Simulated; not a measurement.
Stackings of close-packed layers of BN (tetrahedral net, letters for double layers), each relaxed to a stress under 0.05 GPa; h and k mark layers whose two neighbours have the same or different letters; energies count from the stacking AB (P6_3mc).

These are results of an electronic-structure code, DFT PBEsol, scalar-relativistic, plane waves, PAW, not measurements.

Cutoff 420 eV, Gaussian smearing of 0.02 eV, energies at zero smearing, symmetry of each start kept, no spin polarisation.

| start | atoms | k mesh | excess energy (meV/atom) | spacing of like layers (Å) | a (Å) | gap on the mesh (eV) |
| --- | --- | --- | --- | --- | --- | --- |
| ABC (kkk) | 6 | 12×12×4 | -16.9 | 2.082 | 2.550 | 4.30 |
| ABCB (hkhk) | 8 | 12×12×3 | -10.1 | 2.091 | 2.545 | 5.37 |
| ABACBC (khkkhk) | 12 | 12×12×2 | -12.5 | 2.088 | 2.547 | 5.04 |
| ABACB (hhkkk) | 10 | 12×12×3 | -10.8 | 2.090 | 2.546 | 4.83 |

An odd mesh misses points on the zone edge, so a gap read on it can be too wide.

Cost: 4 runs of about 2.8 core-minutes in all, on Arm Neoverse V2 (shared hosts).